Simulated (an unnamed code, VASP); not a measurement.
## PtS2: VASP beside the unnamed code

Contents of INCAR:

```
ALGO = Normal
DIPOL = 0.5 0.5 0.256
EDIFF = 1E-7
ENCUT = 520
GGA = PE
IDIPOL = 3
ISIF = 2
ISMEAR = 0
IVDW = 12
LASPH = T
LCHARG = T
LDIPOL = T
LELF = T
LREAL = F
LVACPOTAV = T
LVHAR = T
LWAVE = F
NBANDS = 18
NELM = 100
PREC = Accurate
SIGMA = 0.05
```

The input KPOINTS:

```
k-points
0
Gamma
  9 9 1
```

Contents of POSCAR:

```
PtS2
1.0
    3.5412330581      0.0000000000      0.0000000000
   -1.7706165290      3.0667977890      0.0000000000
    0.0000000000      0.0000000000     22.4677902592
Pt S
1 2
Direct
    0.0000000000      0.0000000000      0.2555635200
    0.3333333333      0.6666666667      0.3108403207
    0.6666666667      0.3333333333      0.2002867193
```

Input for the unnamed code:

```yaml
crystal:
  lattice:
    - [3.5412330581, 0.0, 0.0]
    - [-1.770616529, 3.066797789, 0.0]
    - [0.0, 0.0, 22.4677902592]
  atoms:
    - { symbol: Pt, position: [0.0, 0.0, 0.25556352] }
    - { symbol: S, position: [0.3333333333, 0.6666666667, 0.3108403207] }
    - { symbol: S, position: [0.6666666667, 0.3333333333, 0.2002867193] }
basis:
  ecutwfc: 420
kpoints:
  mp_grid: { grid: [9, 9, 1] }
hamiltonian:
  xc: pbe
  dispersion: d3bj
scf:
  occupations: { method: gaussian, width: 0.05 }
output:
  forces: true
  eigenvalues: true
efield:
  axis: 3
  dipole_correction: true
  ramp_width: 0.04
```

Alike in both runs: task single point; functional PBE; dispersion D3(BJ); k mesh 9 × 9 × 1; occupations gaussian, width 0.05 eV; no spin polarisation.

|  | VASP | unnamed code |
| --- | --- | --- |
| version | VASP 6.6.1 | unnamed code |
| potentials or method | VASP PAW PBE potentials, release 64 (Pt, S) | scalar-relativistic, plane waves, PAW |
| plane-wave cutoff (eV) | 520 | 420 |
| valence electrons in the cell | 22 | 30 |

|  | VASP | unnamed code | unnamed code less VASP |
| --- | --- | --- | --- |
| gap on the k mesh at the Fermi level (eV) | 1.84 | 1.84 | -0.002 |
| least direct gap on the mesh (eV) | 1.92 | 1.92 | -0.003 |
| rms of the force components (eV/Å) | 0.019 | 0.000 | -0.0185 |

Atom by atom the forces differ by 0.018 eV/Å (rms over components). The two sets of potentials don't hold the same shells in valence.

Caveats: spin-orbit coupling is left out, which moves the levels of the heavy elements.
